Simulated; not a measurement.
Structure: an ordered 8-atom cell of B4SbN3 on the zincblende lattice (I-42m), at its r2SCAN minimum. The symmetry is I-42m (No. 121, tetragonal); conventional cell a = 4.121 Å, c = 8.087 Å, 8.58 Å³ an atom. Around N lie 4 B at 1.73 Å; around B lie 3 N at 1.64–1.73 Å and 1 Sb at 2.05 Å; around N lie 4 B at 1.64 Å; around Sb lie 4 B at 2.05 Å.

3 runs of a PAW code on this cell differ in the functional (and in the settings that go with it). Levels are in eV from each run's valence top; v1 is the last filled band, c1 the first empty one.

Run A, mean stress -4.2 GPa (compression positive):

| point | v5 | v3 | v1 | c1 | c2 | c3 |
| --- | --- | --- | --- | --- | --- | --- |
| Γ | -5.44 | -0.82 | -0.05 | 1.44 | 4.72 | 7.08 |
| X | -4.36 | -1.49 | -0.01 | 4.84 | 5.79 | 5.92 |
| P | -4.45 | -1.95 | -0.48 | 5.62 | 5.62 | 5.90 |
| N | -5.03 | -2.72 | -0.96 | 4.65 | 6.33 | 6.71 |

Run B, mean stress 0.0 GPa (compression positive):

| point | v5 | v3 | v1 | c1 | c2 | c3 |
| --- | --- | --- | --- | --- | --- | --- |
| Γ | -5.23 | -0.74 | -0.03 | 0.80 | 3.97 | 6.24 |
| X | -4.17 | -1.46 | -0.01 | 4.03 | 5.09 | 5.11 |
| P | -4.26 | -1.93 | -0.46 | 4.80 | 4.80 | 5.14 |
| N | -4.78 | -2.64 | -0.93 | 3.85 | 5.67 | 5.91 |

Run C, mean stress -4.1 GPa (compression positive):

| point | v5 | v3 | v1 | c1 | c2 | c3 |
| --- | --- | --- | --- | --- | --- | --- |
| Γ | -5.47 | -0.83 | -0.05 | 2.15 | 5.46 | 7.82 |
| X | -4.38 | -1.51 | -0.01 | 5.57 | 6.52 | 6.67 |
| P | -4.48 | -1.98 | -0.48 | 6.37 | 6.37 | 6.63 |
| N | -5.07 | -2.75 | -0.98 | 5.39 | 7.07 | 7.46 |

Task: Match the runs to r2SCAN, HSE06, PBE0.

Result: A is HSE06, B is r2SCAN, C is PBE0. In order of the gap: r2SCAN 0.80, HSE06 1.44, PBE0 2.15 eV. The stress vanishes for r2SCAN, which relaxed the cell.

Simulation only: spin-unpolarised, and no claim that this is the phase found in nature.

Spin-orbit coupling is left out, which matters wherever the heavy atoms make up the band edges.

The program warns that its thresholds are loose for a hybrid's stress.

Wall times with 8 atoms in the input: PBE band structure, 11 s; r2SCAN single point, 16 s; PBE relaxation, 51 s; r2SCAN relaxation, 67 s; HSE06 single point, 5.9 min; PBE0 single point, 6.1 min. They ran on 4 threads of Intel Xeon at 2.5 GHz (Skylake/Cascade Lake). Launch command: `dft run input.yaml --threads 4 --pin off --max-ram 6451MiB --backend cpu --events-out ev --progress --plain --runs-dir out`. This isn't a like-for-like benchmark. The hosts were shared with other jobs. The program was a development build.
